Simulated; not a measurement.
91Zr nuclear quadrupole resonance in ZrO2 at a changed volume

Cell: an entry of the Crystallography Open Database (COD), relaxed with PBE at fixed cell and then changed (volume scaled by 1.06, ions relaxed).

Space group Pca2_1 (No. 29); a = 5.3632, b = 5.1674, c = 5.1766 Å.

```csv
site,Wyckoff,site symmetry,x,y,z
Zr,4a,1,0.9701,0.7365,0.7460
O5,4a,1,0.6391,0.9418,0.9016
O9,4a,1,0.7830,0.4719,0.9964
```

One atom of each set is listed.

Computed with an electronic-structure code: DFT, PBE, plane waves and PAW, scalar-relativistic, 420 eV cutoff, Γ-centred 6×6×6 k-points, Fermi–Dirac smearing 0.02 eV.

91Zr: I = 5/2, Q = -176.0 mb (year-2017 value). Static lattice, zero field.

Q: Predict the zero-field 91Zr lines of each site.

A: For I = 5/2 and η = 0 the lines are 3|C_Q|/20 and twice that; η pulls their ratio below 2. At large η the states mix, and weaker lines appear at sums of the main ones; lines under 5 % of the strongest are left out.

| site | atoms | V_zz (10²¹ V/m²) | C_Q (MHz) | η | line frequencies (MHz) |
| --- | --- | --- | --- | --- | --- |
| Zr | 4 | -5.12 | 21.8 | 0.84 | 5.19, 5.92, 11.1 |

Without spin–orbit coupling (the program notes it for Zr) the gradients can shift by some per cent, and by up to a factor of two, as the program warns. At this changed cell the PBE pressure is -5 GPa.

Timing: the run behind this (12 atoms in its input) took 16 s on 4 threads of AMD EPYC 9R45 (Zen 5), with a peak memory of 0.91 GiB. The command was `dft run input.yaml --threads 4 --pin off --max-ram 8192MiB --backend cpu --events-out ev --progress --plain --runs-dir out`. The host was shared, and the program was a development build.
